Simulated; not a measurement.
Theory: DFT PBE, scalar-relativistic, plane waves, PAW. All cells share a 420 eV cutoff and Γ-centred k meshes spaced at most about 0.3 Å⁻¹ (2π included). No spin polarisation.

Temperature and zero-point effects are left out.

Compare these two cells of Lu₃AlN₄, each relaxed at this level.

A.

```
CELL_PARAMETERS angstrom
3.31014 0.00000 0.00000
0.00000 3.31014 0.00000
0.00000 0.00000 9.16732
ATOMIC_POSITIONS crystal
Lu 0.50000 0.50000 0.23684
Lu 0.50000 0.50000 0.76316
Lu 0.00000 0.00000 0.50000
Al 0.00000 0.00000 0.00000
N 0.00000 0.00000 0.76965
N 0.00000 0.00000 0.23035
N 0.50000 0.50000 0.00000
N 0.50000 0.50000 0.50000
```

B.

```
CELL_PARAMETERS angstrom
-2.34228 2.34228 4.56410
2.34228 -2.34228 4.56410
2.34228 2.34228 -4.56410
ATOMIC_POSITIONS crystal
Lu 0.50000 0.50000 0.00000
Lu 0.25000 0.75000 0.50000
Lu 0.75000 0.25000 0.50000
Al 0.00000 0.00000 0.00000
N 0.00000 0.50000 0.50000
N 0.76682 0.76682 0.00000
N 0.50000 0.00000 0.50000
N 0.23318 0.23318 0.00000
```

Task: Which would you expect to be lower, and how large is the difference?

Result: A is lower, by 18 meV/atom. A has Lu and Al ordered on rock salt sites, space group P4/mmm (No. 123), 12.6 Å³/atom and a gap of 0.09 eV on its mesh; B has Lu and Al ordered on rock salt sites, space group I4/mmm (No. 139), 12.5 Å³/atom and a gap of 0.34 eV. In A, Lu on a site of symmetry 4mm is surrounded by 1 N at 2.17 Å, 5 N at 2.34–2.41 Å and 4 Al at 3.19 Å; around Al lie 2 N at 2.11 Å, 4 N at 2.34 Å and 8 Lu at 3.19 Å; N on a site of symmetry 4mm is surrounded by 1 Al at 2.11 Å and 5 Lu at 2.34–2.47 Å; 3 more sites not described. In B, around Lu on a site of symmetry 4/mmm lie 6 N at 2.34–2.44 Å, 8 Lu at 3.27 Å and 4 Al at 3.31 Å; Al has 2 N at 2.13 Å, 4 N at 2.34 Å and 12 Lu at 3.27–3.31 Å; around N on a site of symmetry mmm lie 4 Lu at 2.28–2.34 Å and 2 Al at 2.34 Å; 2 more sites not described. Both come from invented guesses. The lowest form computed isn't among them: it has Lu and Al ordered on rock salt sites, space group R-3m (No. 166), 12.3 Å³/atom and lies 53 meV/atom below the best shown.

Kohn–Sham gaps at this level usually fall short of measured ones. Cells relaxed within their symmetry can be saddle points. Some types were kept out of the candidates beforehand, so the set may lack a known form.
